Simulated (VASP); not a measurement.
Wanted: the native input for a VASP 6.6.1 run.

```
Task                   : relaxation of the atoms
Functional             : PBE
Potentials or basis    : VASP PAW PBE potentials, release 64 (K_sv, Br)
Cutoff                 : 520 eV
k mesh                 : 1 × 1 × 1
Occupations            : gaussian, width 0.01 eV
Spin                   : no spin polarisation
Further INCAR settings : ALGO = Normal; EDIFF = 1e-06; IBRION = 2; EDIFFG = -0.02; NSW = 60
```

The structure of KBr lies in POSCAR:

```
KBr
1.0
   12.0000000000      0.0000000000      0.0000000000
    0.0000000000     10.0000000000      0.0000000000
    0.0000000000      0.0000000000     11.0000000000
K Br
1 1
Direct
    0.6024500000      0.4587950000      0.5576240000
    0.4022260000      0.5454010000      0.4466730000
```

The cell isn't the ideal one: atoms moved at random, drawn with an rms of 0.02 Å.

The input as run:

INCAR

```
SYSTEM = KBr
  PREC = Accurate
  ENCUT = 520
  EDIFF = 1E-6
  ISMEAR = 0
  SIGMA = 0.01
  LREAL = .False.
  LASPH = .True.
  NELM = 60
  ALGO = Normal
  ISIF = 2
  LWAVE = .False.
  LCHARG = .False.
  GGA = PE
  IBRION = 2
  NSW = 60
  EDIFFG = -0.02
```

KPOINTS

```
Automatic mesh
0
Gamma
  1 1 1
  0 0 0
```

Potentials or basis: VASP PAW PBE potentials, release 64 (K_sv, Br).

Run with:

```sh
$ cat potpaw_PBE.64/K_sv/POTCAR potpaw_PBE.64/Br/POTCAR > POTCAR
$ mpirun -np 1 vasp_gam > vasp.out
```

Results of the run:

```
Energy gained by relaxing       : 0.1 meV/atom
Ionic steps                     : 3
Largest force after relaxing    : 0.015 eV/Å
Gap between the frontier levels : 2.95 eV
```

It took 2.5 min on 1 thread of Intel(R) Xeon(R) Platinum 8259CL CPU @ 2.50GHz (Skylake/Cascade Lake) (shared host), peak memory 1.2 GiB.
